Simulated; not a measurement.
# Structures of Co3F: which is lowest?

Plane-wave DFT with scalar-relativistic PAW potentials, cutoff 420 eV, Γ-centred meshes chosen by cell and gap, Gaussian smearing with energies taken to zero width. Every cell was relaxed (cell and atoms) in a run of its own, within the symmetry of its start. Functional: PBE.

Relaxed structures (starts from databases or built by putting these elements on another compound's sites):
A. P6/mmm, 4 atoms in the computed cell, a = 4.067 Å, c = 3.839 Å; sites (symmetry × multiplicity) Co -6m2 × 2 + 6/mmm × 1, F 6/mmm × 1; start: built
B. Pm-3m, 4 atoms in the computed cell, a = 3.610 Å; sites (symmetry × multiplicity) Co 4/mm.m × 3, F m-3m × 1; start: built

**Question.** Rank them by energy. Could pressure change the order?

**Answer.**
| structure | group | E − E(lowest) (meV/atom) | V (Å³/atom) | gap on mesh (eV) |
| --- | --- | --- | --- | --- |
| B | Pm-3m | 0.0 | 11.76 | 0.00 |
| A | P6/mmm | 452 | 13.75 | 0.00 |

B is lowest, 452 meV/atom under A. The lowest is also the densest of these, so pressure wouldn't bring one of the others in at first order. Other structures may lie lower than all of these, and vibrations aren't counted.

Moments started parallel, and an antiferromagnetic order may lie lower. Magnetic cells started from one order each; another order can shift an energy by tens of meV per atom.

Time and hardware: of two timed runs behind this (PBE cell relaxation; inputs of 4 atoms), the shorter needed 68 s of wall time and the longer 1.9 min, on one thread of Intel Xeon 6975P-C (Granite Rapids). Launch command: `dft run input.yaml --threads 1 --pin off --max-ram 2560MiB --backend cpu --events-out ev --progress --plain --runs-dir out`. The hosts were shared with other jobs. The program was a development build.
